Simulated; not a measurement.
All numbers below come from an electronic-structure code, DFT PBE, scalar-relativistic, plane waves, PAW. Settings: cutoff 420 eV, Γ-centred meshes spaced at most about 0.3 Å⁻¹, and about 0.25 Å⁻¹ or finer for metals (2π included), Gaussian smearing. No spin polarisation.

These are static total energies at zero pressure.

**Question.** Order these relaxed structures of Al₅H by energy, lowest first, with the energy over the lowest of them.
1.

Space group P-62m (No. 189). a = 4.814 Å, b = 4.814 Å, c = 4.575 Å, α = 90.00°, β = 90.00°, γ = 120.00°
```csv
atom,site,symmetry,x,y,z
Al,3g,m2m,0.3272,0.0000,0.5000
Al,2c,-6..,0.3333,0.6667,0.0000
H,1a,-62m,0.0000,0.0000,0.0000
```

2.

Space group F-43m (No. 216). a = 7.458 Å, b = 7.458 Å, c = 7.458 Å, α = 90.00°, β = 90.00°, γ = 90.00°
```tsv
atom	site	symmetry	x	y	z
Al	4d	-43m	0.2500	0.2500	0.7500
Al	16e	.3m	0.1254	0.3746	0.1254
H	4a	-43m	0.0000	0.0000	0.0000
```

3.

Space group P-6m2 (No. 187). a = 2.854 Å, b = 2.854 Å, c = 12.290 Å, α = 90.00°, β = 90.00°, γ = 120.00°
| atom | site | symmetry | x | y | z |
| --- | --- | --- | --- | --- | --- |
| Al | 2h | 3m. | 0.3333 | 0.6667 | 0.8828 |
| Al | 2g | 3m. | 0.0000 | 0.0000 | 0.6915 |
| Al | 1d | -6m2 | 0.3333 | 0.6667 | 0.5000 |
| H | 1a | -6m2 | 0.0000 | 0.0000 | 0.0000 |

4.

Space group P6/mmm (No. 191). a = 5.219 Å, b = 5.219 Å, c = 4.690 Å, α = 90.00°, β = 90.00°, γ = 120.00°
```json
{"atom": "Al", "site": "3g", "symmetry": "mmm", "x": "0.0000", "y": "0.5000", "z": "0.5000"}
{"atom": "Al", "site": "2c", "symmetry": "-6m2", "x": "0.3333", "y": "0.6667", "z": "0.0000"}
{"atom": "H", "site": "1a", "symmetry": "6/mmm", "x": "0.0000", "y": "0.0000", "z": "0.0000"}
```

**Answer.** 3 (0 meV/atom), 1 (114 meV/atom), 2 (370 meV/atom), 4 (384 meV/atom). Forms: cell 3 P-6m2; cell 1 P-62m; cell 2 F-43m; cell 4 CaCu5 type, P6/mmm. Counting Al atoms around H (those within 1.25 times the shortest such distance or 1.15 times the sum of covalent radii, 1.27 where that leaves under three; a plus sign parts nearer from farther groups; the shortest distance is added where it exceeds 1.18 times the sum of covalent radii): cell 3 has H 6 from 2.2 Å; cell 1 has H 12 from 2.8 Å; cell 2 has H 16 from 3.1 Å; cell 4 has H 6+12 from 3.0 Å. All come from invented guesses. Even the lowest of the cells shown lies +0.16 eV/atom against the elements.

For metals, differences of a few meV/atom aren't resolved. H stands nearly free of neighbours here, and without spin polarisation the energy of such atoms comes out too high. With hydrogen, zero-point motion can shift such differences by 10 meV/atom or more. Cells relaxed within their symmetry can be saddle points. Some types were kept out of the candidates beforehand, so the set may lack a known form.
